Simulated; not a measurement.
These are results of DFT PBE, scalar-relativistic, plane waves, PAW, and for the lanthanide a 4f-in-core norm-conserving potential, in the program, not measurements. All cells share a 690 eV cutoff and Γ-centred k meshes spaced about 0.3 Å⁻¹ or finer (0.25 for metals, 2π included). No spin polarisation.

Temperature and zero-point effects are left out.

Two relaxed structures of Tb5O:

A.

```
Tb O
1.0
     6.40033    0.00000    0.00000
    -3.20017    5.54285    0.00000
     0.00000    0.00000    5.16291
Tb O
5 1
Cartesian
  -0.9988 1.9302 0.0000
  2.0280 3.7128 0.0000
  -1.0292 5.4427 0.0000
  0.0000 0.0000 2.5815
  3.2002 1.8476 2.5815
  3.2002 1.8476 0.0000
```

B.

```
Tb O
1.0
     3.16399    1.82673    5.37782
    -3.16399    1.82673    5.37782
     0.00000   -3.65346    5.37782
Tb O
5 1
Direct
  0.65989 0.65989 0.65989
  0.34011 0.34011 0.34011
  0.15039 0.84961 0.50000
  0.50000 0.15039 0.84961
  0.84961 0.50000 0.15039
  0.50000 0.50000 0.50000
```

Question: Which would you expect to be lower, and how large is the difference?

Answer: A is lower, by 22 meV/atom. A has space group P-6 (No. 174), 30.5 Å³/atom and no gap on its mesh; B has space group R32 (No. 155), 31.1 Å³/atom and no gap. In A, around Tb on a site of symmetry m lie 1 O at 2.20 Å, 6 Tb at 3.37–3.51 Å and 4 Tb at 3.76–3.82 Å; Tb on a site of symmetry -6 is surrounded by 6 Tb at 3.37 Å and 3 Tb at 3.70 Å; around O lie 3 Tb at 2.20 Å and 2 Tb at 2.58 Å; 1 more site not described. In B, around Tb on a site of symmetry 3 lie 1 O at 2.58 Å and 9 Tb at 3.40–3.66 Å; Tb on a site of symmetry 2 has 1 O at 2.21 Å, 8 Tb at 3.40–3.57 Å and 2 Tb at 3.83 Å; O has 3 Tb at 2.21 Å and 2 Tb at 2.58 Å. Both come from trial cells of a structure search, whose lowest cell (Cc, 28.3 Å³/atom) lies 295 meV/atom below the lower of the two.

The k mesh leaves some 4 meV/atom of noise in the energy of each metallic cell. Cells relaxed within their symmetry can be saddle points. Some structure types and database cells were kept out of the candidates from the start, so a known form may be missing.

The lanthanide is trivalent by construction, without f bands, f moments or other valences.

Run times: 3 of the runs behind this (PBE cell relaxation; inputs of 6 to 12 atoms) took 3.1 to 6 min of wall time each, on 1 to 4 threads of Intel Xeon Platinum 8375C (Ice Lake). Launch command of the longest: `dft run input.yaml --threads 4 --pin off --max-ram 11264MiB --backend cpu --events-out ev --progress --plain --runs-dir out`. The hosts were shared with other jobs. The program was a development build.
